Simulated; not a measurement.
The guess for ScAlCu was made by a generator: random cell by space group and Wyckoff sites (Cmmm, No. 65). The dimensions are guesses.

Space group Cmmm (No. 65). a = 4.461 Å, b = 5.792 Å, c = 4.427 Å, α = 90.00°, β = 90.00°, γ = 90.00°
```tsv
atom	site	symmetry	x	y	z
Sc	2a	mmm	0.0000	0.0000	0.0000
Al	2b	mmm	0.5000	0.0000	0.0000
Cu	2d	mmm	0.0000	0.0000	0.5000
```

Method: DFT PBE, scalar-relativistic, plane waves, PAW. Cutoff 420 eV, Gaussian smearing, Γ-centred meshes. Cell and atoms relax first on a coarse mesh and then on a finer one. In between, the cell is made exact in the group found at 0.06 Å. In metals the finer mesh still leaves noise of several meV/atom or more. The steps can't lower the symmetry of their start. No spin polarisation in the relaxation; trial moments died out in a coarse test.

A guess keeps its type if space group and coordination stay and the shape of the cell changes little (axis ratios within about 15 %, angles within 6°); the volume may change.

Q: Does it keep its structure type, or change into something else?

A: It doesn't keep its type. The symmetry goes from Cmmm (No. 65) to P4/mmm (No. 123). The volume per atom grows by 40.4 %, from 19.1 to 26.8 Å³. The shortest distance goes from 2.21 Å (Sc–Cu) to 2.54 Å (Sc–Cu). Counting neighbours within 15 % of an atom's shortest distance, the start has Al 2, Cu 2, Sc 4 and the end Al 4, Cu 2, Sc 6. In detail, at the end around Sc lie 2 Cu at 2.54 Å and 4 Al at 2.81 Å; around Al lie 4 Sc at 2.81 Å; around Cu lie 2 Sc at 2.54 Å.

```cif
data_structure
_symmetry_space_group_name_H-M 'P4/mmm'
_symmetry_Int_Tables_number 123
_cell_length_a 3.9736
_cell_length_b 3.9736
_cell_length_c 5.0883
_cell_angle_alpha 90.000
_cell_angle_beta 90.000
_cell_angle_gamma 90.000
_cell_volume 80.34
loop_
_atom_site_label
_atom_site_type_symbol
_atom_site_symmetry_multiplicity
_atom_site_Wyckoff_symbol
_atom_site_fract_x
_atom_site_fract_y
_atom_site_fract_z
_atom_site_occupancy
Sc1 Sc 1 a 0.00000 0.00000 0.00000 1
Al1 Al 1 c 0.50000 0.50000 0.00000 1
Cu1 Cu 1 b 0.00000 0.00000 0.50000 1
```

The last run used a 12×12×10 mesh (in the run's order of axes) for its 3-atom cell and Gaussian smearing of 0.10 eV. A structure relaxed within its symmetry needn't be a true minimum. Another cell of ScAlCu relaxed alike, in P6_3/mmc, lies 0.52 eV/atom lower, so this cell isn't the stable form at this level.

Wall times, where recorded: PBE single point (2 runs, 3 atoms), 3.8 to 11 s each; PBE cell relaxation (3 runs, 3 to 6 atoms), 50 s to 1.9 min each. They ran on one thread of Arm Neoverse V1. Launch command: `dft run input.yaml --threads 1 --pin off --max-ram 2560MiB --backend cpu --events-out ev --progress --plain --runs-dir out`. This isn't a like-for-like benchmark. The hosts were shared, so the times are rough. The program was a development build.
